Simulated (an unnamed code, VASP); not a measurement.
Two plane-wave programs on Cl

```xyz
2
Lattice="3.5344 0.0000 0.0000 -1.7672 3.0609 0.0000 0.0000 0.0000 5.7366" Properties=species:S:1:pos:R:3 pbc="T T T"
Cl    0.0000    2.0406    1.4341
Cl    1.7672    1.0203    4.3024
```

Alike in both runs: task relaxation of cell and atoms; functional r2SCAN; k mesh 6 × 6 × 4; occupations gaussian, width 0.1 eV; no spin polarisation.

```csv
,VASP,unnamed code
version,VASP 6.6.1,unnamed code
potentials or method,"VASP PAW PBE potentials, release 64 (Cl)","scalar-relativistic, plane waves, PAW"
plane-wave cutoff (eV),600,500
valence electrons in the cell,14,14
```

The unnamed code gave:

| Item | Value |
| --- | --- |
| gap on the k mesh at the Fermi level, each at its own relaxed structure (eV) | none |
| relaxed volume (Å³/atom) | 22.00 |
| relaxed cell length with the largest relative difference (Å) | 3.917 |
| energy change over the relaxation (meV/atom) | -446 |

Task: Which values does VASP return?

Result: gap on the k mesh at the Fermi level, each at its own relaxed structure (eV): none; relaxed volume (Å³/atom): 21.98; relaxed cell length with the largest relative difference (Å): 3.921; energy change over the relaxation (meV/atom): -448.

A gap of «none» marks a metal or a gap that the smearing closes.

Caveats: the volume moved by over 15 % (VASP); the PAW data sets were made with another functional, which shifts forces and pressure a little (VASP).
